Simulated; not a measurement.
Method: HSE06, no spin polarisation; PAW, plane waves to 420 eV, 3×3×1 Γ-centred mesh, methfessel-paxton occupations (width 0.0819 eV), atoms fixed.

Computed maps in the lattice plane spanned by b (left to right, 3.53 Å, 11 points from zero) and c (bottom to top, 8.79 Å, 26 points from zero), 88° apart, at height 0.467 along a. The fields are smooth PAW ones with compensation charges, not the true ones near nuclei.

Valence density. Digits on a logarithmic scale: 0 up to 0.03 e/Å³, each further digit a factor of 1.6, 9 from 1.3 e/Å³ up:
```
99989999779
99987776679
99976555569
99865554457
56667766555
45678888754
34688788864
34688558864
23588778863
12468888642
01356776531
00134444310
00001221000
00000000000
11000000000
22100000011
22100000012
22210000012
22100000012
11100000001
00112211000
01133443200
12346665421
33468998643
55679999754
78789999866
```

ELF. Ten even steps from '0' (0.00) to '9' (0.90):
```
00269889832
00036887531
00022211221
21233211222
23477777532
24799889962
13896118982
03893004982
02897006982
01799989971
01689999750
00258887510
00002442000
00000000000
21000000001
43200000024
55310000145
54210000145
43100000023
11000000001
00000110000
00013553100
00147887410
11368888621
22587348842
22488239942
```

The cell is GeBrN. Which atoms lie within 0.2 Å of this plane, and where (fractions of b and c)?

Ge at (0.06, 0.92), N at (0.50, 0.02), Br at (0.50, 0.69). The whole cell:
```
CELL_PARAMETERS angstrom
4.17310 0.25197 -0.01380
0.21922 3.51831 0.06042
-0.02917 0.14680 8.78970
ATOMIC_POSITIONS crystal
Ge 0.02798 0.42190 0.11478
Ge 0.46683 0.06168 0.91640
N 0.02318 0.02624 0.94055
N 0.47977 0.49776 0.01555
Br 0.08626 0.06456 0.32852
Br 0.49655 0.49505 0.68851
```

Origin: a known structure type with other elements, at an estimated volume, so it need not be a known compound. Caveats: hybrid functional on a coarse k mesh; atoms or cell far from equilibrium.

Run time: the run behind this (6 atoms in its input) took 65 s of wall time on 2 threads (processor not recorded). The program was a development build.
